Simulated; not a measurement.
Zn started on a Ga site in wurtzite GaN, 96 atoms, charge +1

Computed with an electronic-structure code, DFT, PBEsol, PAW, plane waves.

Command:

```sh
dft run in.yaml --threads 8 --pin off --max-ram 118750MiB --runs-dir r --events-out ev --progress --plain --backend cuda --devices 0, --max-vram 170GiB
```

The input less its lattice and atoms (starting moments on atoms near the defect: 2 μB in all):

```yaml
crystal:
  symmetry: { detect: false }
kpoints:
  mp_grid: { grid: [1, 1, 1], shift: [0.25, 0.25, 0.25] }
hamiltonian:
  xc: pbesol
total_charge: 1
magnetization:
  spin_polarized: true
scf:
  occupations: { method: fermi_dirac, width: 0.01 }
relax:
  f_tol: 0.03
  max_steps: 80
  escape_saddle: false
  adjacent_minimum: "off"
output:
  forces: true
  eigenvalues: true
  populations: true
  charged_corrections: { epsilon: 9.5 }
```

Start:

```xyz
96
Lattice="9.5482 0.0000 0.0000 0.0000 11.0254 0.0000 0.0000 0.0000 10.3712" Properties=species:S:1:pos:R:3 pbc="T T T"
Ga    1.5794    0.9045    2.6228
Ga    1.5902    0.8847    7.7450
Ga    0.0119    3.6947    2.6135
Ga    9.5480    3.6938    7.7969
Ga    4.7895    0.9116    2.5908
Ga    4.7580    0.9031    7.7560
Ga    3.1760    3.6352    2.5950
Ga    3.1843    3.6673    7.7772
Ga    1.6066    6.4603    2.6057
Ga    1.6023    6.3962    7.8074
Ga    9.5397    9.1841    2.6253
Ga    0.0334    9.1776    7.7828
Ga    7.9564    0.9680    2.6203
Ga    7.9601    0.9668    7.7900
Ga    6.3591    3.6861    2.6186
Ga    6.3422    3.6674    7.7776
Ga    4.7704    6.4257    2.5709
Ga    4.7542    6.4061    7.8103
Ga    3.1764    9.2075    2.5646
Ga    3.1780    9.1823    7.7763
Ga    7.9636    6.4323    2.5785
Ga    7.9631    6.4295    7.8030
Ga    6.3289    9.1806    2.6115
Ga    6.3576    9.1695    7.8170
Ga    9.5130    1.8716    5.1943
Ga    9.5417    1.8031   10.3463
Ga    3.2003    1.8092    5.1814
Ga    3.1922    1.8282   10.3621
Ga    1.5895    4.5640    5.1523
Ga    1.5793    4.5727    0.0096
Ga    9.4911    7.3597    5.1730
Ga    9.5327    7.3590    0.0029
Ga    6.3581    1.8801    5.1965
Ga    6.3776    1.8343    0.0163
Ga    4.7561    4.5675   10.3516
Ga    3.2043    7.3306    5.1547
Ga    3.1573    7.3481   10.3262
Ga    1.6069   10.1346    5.1410
Ga    1.6009   10.0830   10.3446
Ga    7.9809    4.5917    5.1699
Ga    7.9456    4.6221    0.0330
Ga    6.3461    7.3879    5.1775
Ga    6.3644    7.3250   10.3651
Ga    4.7938   10.0899    5.2118
Ga    4.8067   10.1170   10.3455
Ga    7.9515   10.0992    5.1702
Ga    7.9561   10.1203   10.3711
N     0.0001    1.8540    1.9493
N     0.0087    1.8390    7.1487
N     3.1758    1.8439    1.9169
N     3.1765    1.8592    7.1247
N     1.5697    4.6237    1.9639
N     1.5982    4.5805    7.1338
N     9.5193    7.3502    1.9409
N     9.5435    7.3388    7.1328
N     6.3530    1.8527    1.9264
N     6.3721    1.8060    7.1156
N     4.7813    4.5411    1.9896
N     4.7497    4.5854    7.1335
N     3.1895    7.3465    1.9386
N     3.2183    7.3162    7.1387
N     1.5942   10.1346    1.9560
N     1.5986   10.0528    7.1389
N     7.9258    4.6030    1.9339
N     7.9276    4.5720    7.1264
N     6.3371    7.3374    1.9536
N     6.3912    7.3310    7.1508
N     4.7914   10.1207    1.9516
N     4.7777   10.1411    7.1590
N     7.9354   10.1026    1.9707
N     7.9693   10.1129    7.1170
N     1.6296    0.9353    4.5742
N     1.6143    0.9127    9.7616
N     0.0668    3.6662    4.5497
N     0.0094    3.6580    9.7373
N     4.7741    0.9227    4.5769
N     4.7749    0.9395    9.7088
N     3.1535    3.6649    4.4993
N     3.2169    3.6582    9.7205
N     1.5677    6.4578    4.5736
N     1.6288    6.4376    9.7215
N     0.0102    9.1663    4.5654
N     9.5220    9.1832    9.7136
N     7.9510    0.9090    4.5193
N     7.9418    0.9426    9.7413
N     6.3512    3.6766    4.5367
N     6.3479    3.6835    9.7435
N     4.7815    6.4480    4.5381
N     4.7655    6.4374    9.7255
N     3.1802    9.2185    4.5270
N     3.1828    9.1768    9.7212
N     7.9381    6.4447    4.5333
N     7.9942    6.4397    9.7207
N     6.3762    9.2017    4.5585
N     6.3772    9.1846    9.7334
Zn    4.7606    4.5628    5.1650
```

Steps:

```csv
step,energy less the first (eV),largest force component (eV/Å)
start,0.000,1.461
1,-0.784,0.743
2,-1.089,0.091
3,-1.092,0.036
4,-1.092,0.013
```

End:

```
Ga N Zn
1.0
     9.54824    0.00000    0.00000
     0.00000   11.02535    0.00000
     0.00000    0.00000   10.37124
Ga N Zn
47 48 1
Direct
  0.16690 0.08315 0.25013
  0.16671 0.08322 0.75012
  0.00034 0.33344 0.25016
  0.00024 0.33331 0.74993
  0.49992 0.08323 0.24992
  0.49982 0.08346 0.74986
  0.33352 0.33292 0.25081
  0.33460 0.33350 0.75012
  0.16735 0.58313 0.24991
  0.16747 0.58306 0.74990
  0.00035 0.83331 0.24984
  0.00031 0.83318 0.75026
  0.83335 0.08358 0.24998
  0.83329 0.08358 0.75013
  0.66709 0.33348 0.24985
  0.66615 0.33399 0.75028
  0.50108 0.58337 0.25013
  0.50109 0.58245 0.75009
  0.33378 0.83299 0.24992
  0.33381 0.83306 0.75003
  0.83395 0.58336 0.24971
  0.83372 0.58334 0.74973
  0.66713 0.83325 0.24990
  0.66695 0.83335 0.75001
  0.99906 0.16677 0.50006
  0.99958 0.16662 0.00006
  0.33133 0.16724 0.49988
  0.33269 0.16634 0.99999
  0.16714 0.41604 0.50017
  0.16631 0.41644 0.99991
  0.99974 0.66621 0.50011
  0.99993 0.66637 0.99978
  0.66460 0.16757 0.50018
  0.66603 0.16645 0.99984
  0.49941 0.41651 0.99922
  0.33389 0.66527 0.50016
  0.33318 0.66642 0.99976
  0.16566 0.91584 0.50045
  0.16636 0.91639 0.99997
  0.83170 0.41676 0.50008
  0.83319 0.41672 0.99977
  0.66580 0.66669 0.49978
  0.66681 0.66664 0.99970
  0.49931 0.91644 0.50003
  0.49971 0.91649 0.99988
  0.83283 0.91668 0.50035
  0.83307 0.91660 0.99992
  0.00006 0.16661 0.18830
  0.99978 0.16653 0.68805
  0.33327 0.16601 0.18773
  0.33275 0.16639 0.68806
  0.16659 0.41680 0.18773
  0.16667 0.41649 0.68809
  0.00059 0.66668 0.18802
  0.00045 0.66660 0.68799
  0.66647 0.16620 0.18778
  0.66630 0.16675 0.68810
  0.50007 0.41657 0.18747
  0.49971 0.41658 0.69293
  0.33346 0.66657 0.18769
  0.33381 0.66643 0.68802
  0.16688 0.91639 0.18815
  0.16668 0.91629 0.68829
  0.83397 0.41689 0.18760
  0.83335 0.41666 0.68801
  0.66769 0.66690 0.18747
  0.66707 0.66692 0.68791
  0.50018 0.91642 0.18813
  0.49999 0.91660 0.68798
  0.83362 0.91678 0.18813
  0.83350 0.91673 0.68819
  0.16526 0.08177 0.43822
  0.16611 0.08297 0.93813
  0.99973 0.33326 0.43820
  0.99988 0.33309 0.93793
  0.49889 0.08328 0.43811
  0.49960 0.08315 0.93786
  0.32890 0.33059 0.43599
  0.33258 0.33275 0.93878
  0.16687 0.58310 0.43803
  0.16673 0.58318 0.93788
  0.99950 0.83303 0.43804
  0.99980 0.83315 0.93819
  0.83264 0.08351 0.43815
  0.83311 0.08328 0.93811
  0.67099 0.33149 0.43549
  0.66714 0.33296 0.93870
  0.50118 0.58784 0.43561
  0.50021 0.58387 0.93861
  0.33294 0.83306 0.43811
  0.33316 0.83328 0.93804
  0.83354 0.58348 0.43794
  0.83351 0.58329 0.93766
  0.66694 0.83442 0.43801
  0.66659 0.83353 0.93797
  0.49802 0.41669 0.50130
```

Self-consistency was reached.

Time: 8.1 s of wall time on one NVIDIA GB200 with 8 processor threads, on a host shared with other runs; peak host memory 2.1 GiB.

(1) How much energy did the relaxation gain, and which atom moved most?

The moment started at 2 μB and ended at 0.0 μB; no other spin state is shown. The program warned that the state may not be the lowest. The one k point has no symmetry partners, which can distort the end along one axis.

## Answers

(1) 1.09 eV in 4 steps, from a start with small random displacements; atom 74 (N) moved 0.07 Å, the median atom 0.04 Å (drift of the whole cell removed).
